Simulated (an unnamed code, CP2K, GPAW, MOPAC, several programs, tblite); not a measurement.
MgGeP2 (ordering on zincblende) from semi-empirical methods to plane-wave DFT

An ordered 4-atom cell of MgGeP2 on the zincblende lattice (R3m), relaxed with r2SCAN in the unnamed code, was computed with several methods. Space group R3m (No. 160), trigonal; a = 3.972 Å, c = 19.825 Å in the conventional setting, 22.57 Å³ an atom. Around Mg lie 4 P at 2.43–2.62 Å; around Ge lie 4 P at 2.23–2.48 Å; around P lie 1 Ge at 2.23 Å and 3 Mg at 2.43 Å; around P lie 3 Ge at 2.48 Å and 1 Mg at 2.62 Å. All values are calculated for a non-magnetic cell, which may be hypothetical.

```
CELL_PARAMETERS angstrom
1.98599 1.14661 6.60823
-1.98599 1.14661 6.60823
0.00000 -2.29323 6.60823
ATOMIC_POSITIONS crystal
Mg 0.00547 0.00547 0.00547
Ge 0.49182 0.49182 0.49182
P 0.37952 0.37952 0.37952
P 0.87319 0.87319 0.87319
```

Gaps and times are for a single point on this cell; volume and bulk modulus come from each method's own relaxation or energy curve at fixed shape, which is too stiff where a cell has free coordinates or axes. Times are rough, from shared hosts (Arm Neoverse V2), and each method has its own mesh and cell size. A double dagger marks a value from a curve with shape and coordinates held. PM7 (MOPAC): levels, charges or heat of formation failed a check of plausibility, so no values are given. PM7 (MOPAC), GFN1-xTB (tblite), GFN2-xTB (tblite) treat a cluster of cells at its zone centre, which samples few k points: where these miss a band edge, the gap comes out too large for that reason alone. Gaps from k meshes are read at a limited set of points (mesh, symmetry points, PBE's band edges), so each method's own least gap may be somewhat smaller. xTB and the PM methods were fitted mostly to molecules, and can miss a solid's gap by electronvolts. Minimal bases can be far off for gaps. d marks a direct gap, i an indirect one (no mark: not told apart), a dash a value that wasn't computed or didn't pass its checks.

```
                              method              kind      gap (eV)  own volume (Å³/atom)  bulk modulus (GPa)  atoms computed  processor time
light PBE (260 eV and a coarse mesh)  light plane-wave  overlap 0.08                     –                   –               4           1.9 s
                   GFN1-xTB (tblite)     tight binding             0                22.80‡                 66‡             108               –
                                 PBE         semilocal  overlap 0.16                 23.12                 60‡               4            12 s
              PBE/single zeta (GPAW)       small basis  overlap 0.19                     –                   –               4               –
                              r2SCAN         semilocal  overlap 0.13                 22.57                 66‡               4            32 s
                      PBE/SZV (CP2K)       small basis  overlap 0.10                     –                   –               4               –
                     PBE/DZVP (CP2K)       small basis  overlap 0.17                     –                   –               4               –
                   GFN2-xTB (tblite)     tight binding             0                     –                   –             108               –
                         PM7 (MOPAC)    semi-empirical             –                     –                   –             108               –
```

Volumes against r2SCAN's: PBE +2.4 %.

With PBE and r2SCAN the bands overlap or touch, or nearly. Semilocal functionals can close a real gap, so this doesn't show a metal; small gaps of other methods may in turn close between the points read or with spin-orbit coupling, and the solid may be a semimetal.

Spin-orbit coupling is left out.
